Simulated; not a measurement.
AlIn7 polymorphs, one row open

Method: DFT PBE, scalar-relativistic, plane waves, PAW. All cells share a 420 eV cutoff and Γ-centred k meshes spaced at most about 0.3 Å⁻¹ (about 0.25 or finer for metals, 2π included). No spin polarisation.

All energies are static (0 K, no zero-point motion). Rows are sorted by volume; energies count from the lowest form computed. Coordination counts all near atoms (those within 1.25 times the shortest distance at each site; a plus sign parts nearer from farther groups; a slash parts the counts of unlike sites). The table shows 5 of 6 forms computed.

```csv
row,form,source,atoms,coordination,V (Å³/atom),gap on mesh (eV),ΔE (meV/atom)
1,P4/nmm,invented,16,"Al 4+8, In 12/13",26.1,0,0
2,Fm-3m,invented,8,"Al 12, In 12",26.3,0,38
3,P4/mmm,invented,8,"Al 12, In 12",26.3,0,19
4,P-6m2,invented,8,"Al 12, In 12",26.4,0,?
5,Im-3m,invented,8,"Al 8+6, In 8+6",26.6,0,54
```

The cell of row 4:

Space group P-6m2 (No. 187). a = 3.328 Å, b = 3.328 Å, c = 22.046 Å, α = 90.00°, β = 90.00°, γ = 120.00°
```json
{"atom": "Al", "site": "1a", "symmetry": "-6m2", "x": "0.0000", "y": "0.0000", "z": "0.0000"}
{"atom": "In", "site": "2h", "symmetry": "3m.", "x": "0.3333", "y": "0.6667", "z": "0.8890"}
{"atom": "In", "site": "2g", "symmetry": "3m.", "x": "0.0000", "y": "0.0000", "z": "0.7594"}
{"atom": "In", "site": "2h", "symmetry": "3m.", "x": "0.3333", "y": "0.6667", "z": "0.6293"}
{"atom": "In", "site": "1b", "symmetry": "-6m2", "x": "0.0000", "y": "0.0000", "z": "0.5000"}
```

Question: Estimate the missing energy, and say where the row ranks.

Answer: 27 meV/atom, which puts it above row 3 and below row 2. Counting all near atoms, row 4 has Al 12, In 12 and the lowest form (row 1) has Al 4+8, In 12/13.

An observed structure of this formula, if there is one, may be missing.

The k mesh leaves some 4 meV/atom of noise in the energy of each metallic cell. Cells relaxed within their symmetry can be saddle points. Some types were kept out of the candidates beforehand, so the set may lack a known form.
